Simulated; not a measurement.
An ordered 8-atom cell of B4Sb3N on the zincblende lattice, 8 atoms and 62 valence electrons in a cell of about 122 Å³, was run 5 times in a PAW code, each time on 4 threads of AMD EPYC 7R43 64-Core Processor (Zen 3), with other jobs on the host. The times are single readings and vary with the host's load.

```tsv
run	k mesh	irreducible k	cutoff (eV)	plane waves	bands	SCF iterations	wall time	peak host memory (GiB)
relaxation, PBE	8×4×4	35	420	2369	39	91	?	?
relaxation, r2SCAN	6×4×4	28	500	3073	39	42	?	?
bands, PBE	8×4×4	35	420	2361	37	9	17 s	0.61
single point, r2SCAN	8×4×4	35	500	3073	37	8	22 s	0.7
single point, PBE+SOC	8×4×4	35	420	2361	74	10	68 s	1.4
```

Q: What time and memory did the runs marked ? need?

A:
```json
{"run": "relaxation, r2SCAN", "wall time": "91 s", "peak host memory (GiB)": "0.7"}
{"run": "relaxation, PBE", "wall time": "87 s", "peak host memory (GiB)": "0.54"}
```

Only the levels marked +SOC include spin-orbit coupling.
